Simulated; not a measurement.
Theory: DFT PBE, scalar-relativistic, plane waves, PAW. Settings: cutoff 420 eV, Γ-centred meshes spaced at most about 0.3 Å⁻¹, and about 0.25 Å⁻¹ or finer for metals (2π included), Gaussian smearing. No spin polarisation.

Each guess is relaxed in cell and atoms at zero pressure, on a coarse mesh first where it starts far from rest and then on a converged one. The steps can't lower the symmetry of the start, but it can rise. Energies are static (0 K, no zero-point motion).

Two unrelaxed guesses for ZrTi2N3:

A. (collinear spin from parallel moments)

```yaml
crystal:
  lattice:
    - [3.30091, 0.00000, 0.00000]
    - [-1.65046, 2.85868, 0.00000]
    - [0.00000, 0.00000, 8.08556]
  atoms:
    - { symbol: Zr, position: [0.00000, 0.00000, 0.50000] }
    - { symbol: Ti, position: [0.66667, 0.33333, 0.83333] }
    - { symbol: Ti, position: [0.33333, 0.66667, 0.16667] }
    - { symbol: N, position: [0.00000, 0.00000, 0.00000] }
    - { symbol: N, position: [0.66667, 0.33333, 0.33333] }
    - { symbol: N, position: [0.33333, 0.66667, 0.66667] }
```

B. (collinear spin from parallel moments)

```yaml
crystal:
  lattice:
    - [3.24269, 0.00000, 0.00000]
    - [-1.62135, 2.80825, 0.00000]
    - [0.00000, 0.00000, 16.75704]
  atoms:
    - { symbol: Zr, position: [0.33333, 0.66667, 0.25000] }
    - { symbol: Zr, position: [0.66667, 0.33333, 0.75000] }
    - { symbol: Ti, position: [0.33333, 0.66667, 0.91667] }
    - { symbol: Ti, position: [0.33333, 0.66667, 0.58333] }
    - { symbol: Ti, position: [0.66667, 0.33333, 0.08333] }
    - { symbol: Ti, position: [0.66667, 0.33333, 0.41667] }
    - { symbol: N, position: [0.00000, 0.00000, 0.83333] }
    - { symbol: N, position: [0.00000, 0.00000, 0.16667] }
    - { symbol: N, position: [0.00000, 0.00000, 0.50000] }
    - { symbol: N, position: [0.00000, 0.00000, 0.00000] }
    - { symbol: N, position: [0.00000, 0.00000, 0.33333] }
    - { symbol: N, position: [0.00000, 0.00000, 0.66667] }
```

**Question.** Do they relax into the same structure? If not, which is lower?

**Answer.** No. A ends lower, by 101 meV/atom. A: P-3m1 at 12.7 Å³/atom → P-3m1 at 10.4 Å³/atom; B: P6_3/mmc at 12.7 Å³/atom → P6_3/mmc at 10.5 Å³/atom. Counting N atoms around Ti and Zr (those within 1.25 times the shortest such distance or 1.15 times the sum of covalent radii), the end of A and the end of B both have Zr 6, Ti 6. End of A. Conventional cell: a = 3.092 Å, c = 7.563 Å. Zr is surrounded by 6 N at 2.26 Å, 6 Zr at 3.09 Å and 6 Ti at 3.14 Å; around Ti lie 6 N at 2.15 Å, 9 Ti at 2.99–3.09 Å and 3 Zr at 3.14 Å; N on a site of symmetry 3m is surrounded by 3 Ti at 2.15 Å and 3 Zr at 2.26 Å; 1 more site not described. End of B. Conventional cell: a = 3.030 Å, c = 15.776 Å. Around Zr lie 6 N at 2.25 Å, 6 Zr at 3.03 Å and 6 Ti at 3.20 Å; around Ti lie 6 N at 2.16 Å, 9 Ti at 3.03–3.08 Å and 3 Zr at 3.20 Å; N on a site of symmetry 3m has 3 Ti at 2.16 Å, 3 Zr at 2.25 Å and 1 N at 2.53 Å; 1 more site not described.

Cells without such a test can be saddle points. Shaken at random and relaxed again, the end of A came back.
